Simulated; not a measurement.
The calculation used an electronic-structure code, DFT PBE, scalar-relativistic, plane waves, PAW. Settings: cutoff 420 eV, Γ-centred meshes spaced at most about 0.3 Å⁻¹, and about 0.25 Å⁻¹ or finer for metals (2π included), Gaussian smearing. No spin polarisation in the final relaxations.

Temperature and zero-point effects are left out.

Two forms of ZrAl₃N₄ were relaxed alike.

A.

```xyz
8
Lattice="3.1652 0.0000 0.0000 0.0000 3.1652 0.0000 0.0000 0.0000 9.4404" Properties=species:S:1:pos:R:3 pbc="T T T"
Zr    1.5826    1.5826    0.0000
Al    0.0000    0.0000    6.8755
Al    0.0000    0.0000    2.5649
Al    1.5826    1.5826    4.7202
N     1.5826    0.0000    7.9646
N     0.0000    1.5826    1.4758
N     1.5826    0.0000    3.6399
N     0.0000    1.5826    5.8005
```

B.

```xyz
8
Lattice="3.0518 -4.2292 0.0000 3.0518 4.2292 0.0000 0.0000 0.0000 2.9676" Properties=species:S:1:pos:R:3 pbc="T T T"
Zr    3.0518    0.0000    1.4838
Al    1.5259    2.1146    0.0000
Al    1.5259   -2.1146    0.0000
Al    0.0000    0.0000    1.4838
N     4.7355    0.0000    0.0000
N     1.3681    0.0000    0.0000
N     3.0518   -2.1988    1.4838
N     3.0518    2.1988    1.4838
```

**Question.** Which form is favoured at zero pressure, and by what margin per atom?

**Answer.** A is lower, by 89 meV/atom. A has Zr and Al ordered on zinc blende sites, space group P-4m2 (No. 115), 11.8 Å³/atom and no gap on its mesh; B has Zr and Al ordered on rock salt sites, space group Cmmm (No. 65), 9.6 Å³/atom and no gap. Counting N atoms around Al and Zr (those within 1.25 times the shortest such distance or 1.15 times the sum of covalent radii), A has Zr 4, Al 4 and B has Zr 6, Al 6. The lower one is the more open, so pressure narrows the difference. In A, around Zr lie 4 N at 2.16 Å and 4 Zr at 3.17 Å; Al on a site of symmetry 2mm has 4 N at 1.91–1.92 Å; N on its first site has 2 Al at 1.92 Å and 2 Zr at 2.16 Å; 2 more sites not described. In B, around Zr lie 6 N at 2.20–2.24 Å, 2 Zr at 2.97 Å and 10 Al at 3.00–3.05 Å; Al on a site of symmetry 2/m has 6 N at 2.12–2.13 Å, 8 Al at 2.97–3.05 Å and 4 Zr at 3.00 Å; around N on a site of symmetry 2mm lie 4 Al at 2.02–2.12 Å and 2 Zr at 2.24 Å; 2 more sites not described. Both come from invented guesses.

A magnetic state wasn't ruled out in cells without spin, among them P-4m2. Cells relaxed within their symmetry can be saddle points.

Of two of the runs behind this (PBE cell relaxation; inputs of 8 atoms), the shorter needed 4.3 min of wall time and the longer 6 min, on one thread of Intel Xeon at 2.5 GHz (Skylake/Cascade Lake). Launch command: `dft run input.yaml --threads 1 --pin off --max-ram 2560MiB --backend cpu --events-out ev --progress --plain --runs-dir out`. The hosts were shared with other jobs. The program was a development build.
